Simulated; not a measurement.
## GeBi3: from a trial structure to a relaxed crystal

Theory: DFT PBE, scalar-relativistic, plane waves, PAW.

The start puts GeBi3 on the A15 structure type (Pm-3n, No. 223), with Ge in place of Si, Bi in place of Cr, at a guessed volume.

Input of the last, converged step (default PAW datasets):

```yaml
crystal:
  lattice:
    - [6.1769371436, 0.0, 0.0]
    - [0.0, 6.1769371436, 0.0]
    - [0.0, 0.0, 6.1769371436]
  atoms:
    - { symbol: Ge, position: [0.0, 0.0, 0.0] }
    - { symbol: Ge, position: [0.5, 0.5, 0.5] }
    - { symbol: Bi, position: [0.0, 0.5, 0.25] }
    - { symbol: Bi, position: [0.0, 0.5, 0.75] }
    - { symbol: Bi, position: [0.25, 0.0, 0.5] }
    - { symbol: Bi, position: [0.75, 0.0, 0.5] }
    - { symbol: Bi, position: [0.5, 0.75, 0.0] }
    - { symbol: Bi, position: [0.5, 0.25, 0.0] }
basis:
  ecutwfc: 420
kpoints:
  mp_grid: { grid: [6, 6, 6] }
hamiltonian:
  xc: pbe
scf:
  occupations: { method: gaussian, width: 0.1 }
output:
  forces: true
  stress: true
  eigenvalues: true
relax:
  adjacent_minimum: "off"
  f_tol: 0.01
  max_steps: 80
  cell: { stress_tol: 0.05 }
```

Launched as:

```bash
dft run input.yaml --threads 1 --pin off --max-ram 2560MiB --backend cpu --events-out ev --progress --plain --runs-dir out
```

The run took 90 s on 1 thread of Intel(R) Xeon(R) Platinum 8375C CPU @ 2.90GHz (Ice Lake), with other jobs on the host, peak memory 0.67 GiB.

The program printed at the end:

```
SCF converged after 5 iterations
Free energy (F): -82966.511964 eV
Harris-Foulkes:  -82966.511964 eV  (|F-HF|=1.46e-11)
Internal energy: -82966.484854 eV  (E = F + TS)
E sigma→0 (E₀):  -82966.498409 eV
Entropy (-TS):   -0.027110 eV (-3.389 meV/atom)
Fermi energy:    10.969970 eV
--- Per-component energies (eV) ---
  E_band       = -807.443441
  E_kinetic    = 2027.608600
  E_local      = -13164.599648  (includes V_loc(G=0)·N_el)
  E_nonlocal   = 4187.334680
  E_hartree    = 4728.307201
  E_xc         = -1057.130529
  E_vxc        = -991.780638  (∫ρ·V_xc dr)
  E_paw        = -68007.583358  (= ΣΔE_a)
  E_vpaw       = -2322.618805  (= ΣTr[D̂ρ^β])
  E_aug_tail   = -0.002015  (compensation charges beyond the density's cutoff)
  E_ewald      = -11680.419784
  E_smearing   = -0.027110  (= −TS)
  E_closure    = 0.000000  (closes the sum)
  Σ components = -82966.511964   (vs F -82966.511964, Δ=0.00e0)
--- Forces (eV/Å), atoms counted from 1 ---
  atom   1  Ge     0.00000000     0.00000000     0.00000000
  atom   2  Ge     0.00000000     0.00000000     0.00000000
  atom   3  Bi     0.00000000     0.00000000     0.00000000
  atom   4  Bi     0.00000000     0.00000000     0.00000000
  atom   5  Bi     0.00000000     0.00000000     0.00000000
  atom   6  Bi     0.00000000     0.00000000     0.00000000
  atom   7  Bi     0.00000000     0.00000000     0.00000000
  atom   8  Bi     0.00000000     0.00000000     0.00000000
  max |Σ_I F_I| component: 1.73e-17 eV/Å
--- Stress (GPa, compression-positive) ---
       -0.000985       0.000000       0.000000
        0.000000      -0.000985       0.000000
        0.000000       0.000000      -0.000985
  P = ⅓ Tr σ = -0.0010 GPa (-0.010 kbar)
--- Relaxed structure (3 steps of the walk, 3 accepted, 1 SCFs on fresh bases) ---
  F+E_penalty+E_count = -82966.51196365 eV   max|allowed force component| = 4.250e-17 eV/Å   (the final SCF, on the basis selected at the relaxed cell)
  cell:  # Å, volume = 236.7214 Å³
    - [6.186037, 0.000000, 0.000000]
    - [0.000000, 6.186037, 0.000000]
    - [0.000000, 0.000000, 6.186037]
  atoms:
    - { symbol: Ge, position: [0.000000, 0.000000, 0.000000] }
    - { symbol: Ge, position: [0.5, 0.5, 0.5] }
    - { symbol: Bi, position: [0.000000, 0.5, 0.25] }
    - { symbol: Bi, position: [0.000000, 0.5, 0.75] }
    - { symbol: Bi, position: [0.25, 0.000000, 0.5] }
    - { symbol: Bi, position: [0.75, 0.000000, 0.5] }
    - { symbol: Bi, position: [0.5, 0.75, 0.000000] }
    - { symbol: Bi, position: [0.5, 0.25, 0.000000] }
```

Total energies depend on the potentials used, so only differences within one code and one set of settings carry meaning.

The result has space group Pm-3n (No. 223). Around Ge lie 12 Bi at 3.46 Å; around Bi lie 2 Bi at 3.09 Å, 4 Ge at 3.46 Å and 8 Bi at 3.79 Å.

Against the elements it lies at 0.35 eV/atom. The zero of energy is the elements' standard structures at the same level; no fitted shifts are applied.

The k mesh leaves about 4 meV/atom of noise in metals. Spin–orbit coupling is left out.

A structure relaxed within its symmetry needn't be a true minimum.